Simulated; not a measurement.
Structure search: one LaH candidate

The calculation used DFT PBE, scalar-relativistic, plane waves, PAW. Cutoff 420 eV, Gaussian smearing, Γ-centred meshes. Cell and atoms relax first on a coarse mesh, the cell is then made exact in the group found at 0.06 to 0.08 Å, and last on a converged mesh; the steps can't lower the symmetry of their start. No spin polarisation.

The guess for LaH was made by a generator: species swapped into a database cell of GdBr (P-3m1, No. 164), with La on the Gd sites and H on the Br sites. The dimensions are guesses.

```cif
data_structure
_symmetry_space_group_name_H-M 'P-3m1'
_symmetry_Int_Tables_number 164
_cell_length_a 3.3064
_cell_length_b 3.3064
_cell_length_c 8.6192
_cell_angle_alpha 90.000
_cell_angle_beta 90.000
_cell_angle_gamma 120.000
_cell_volume 81.60
loop_
_atom_site_label
_atom_site_type_symbol
_atom_site_symmetry_multiplicity
_atom_site_Wyckoff_symbol
_atom_site_fract_x
_atom_site_fract_y
_atom_site_fract_z
_atom_site_occupancy
La1 La 2 d 0.66667 0.33333 0.85941 1
H1 H 2 d 0.66667 0.33333 0.33187 1
```

Energies over the elements count from the elements' standard structures at the same level (H₂ as a molecule), with no fitted energy shifts.

Task: Which structure results?

Result: The symmetry stays P-3m1 (No. 164). The volume per atom grows by 8.4 %, from 20.4 to 22.1 Å³. The shortest distance goes from 2.52 Å (La–H) to 2.38 Å (La–H). The ratio c/a of the conventional cell changes by a factor of 0.59. The end is written in a standard setting, so origin, axes and order of atoms can differ from the start's. Conventional cell: a = 4.045 Å, c = 6.245 Å. La has 4 H at 2.38–2.46 Å; around H lie 4 La at 2.38–2.46 Å.

```cif
data_structure
_symmetry_space_group_name_H-M 'P 1'
_symmetry_Int_Tables_number 1
_cell_length_a 4.0451
_cell_length_b 4.0451
_cell_length_c 6.2447
_cell_angle_alpha 90.000
_cell_angle_beta 90.000
_cell_angle_gamma 120.000
_cell_volume 88.49
loop_
_atom_site_label
_atom_site_type_symbol
_atom_site_fract_x
_atom_site_fract_y
_atom_site_fract_z
_atom_site_occupancy
La1 La 0.66667 0.33333 0.73376 1
La2 La 0.33333 0.66667 0.26624 1
H1 H 0.66667 0.33333 0.33956 1
H2 H 0.33333 0.66667 0.66044 1
```

Task: How does it come out in energy, and is it a metal?

Result:

- Formation energy: −0.38 eV/atom
- Gap on the 12×12×6 mesh of the 4-atom cell: 0 eV (a metal)

The last run used Gaussian smearing of 0.10 eV. With hydrogen, zero-point motion can shift formation energies by some tens of meV/atom. A later test with randomly moved atoms came back to the same energy, though modes that don't fit the test's cell weren't probed. Another cell of the same search, in Fm-3m, lies 45 meV/atom lower, so this cell isn't the stable form at this level.

Run times: 3 of the runs behind this (PBE cell relaxation; inputs of 2 to 4 atoms) needed 13 to 54 s of wall time each, on one thread of Arm Neoverse V1. Launch command: `dft run input.yaml --threads 1 --pin off --max-ram 2560MiB --backend cpu --events-out ev --progress --plain --runs-dir out`. The hosts were shared with other jobs. The program was a development build.
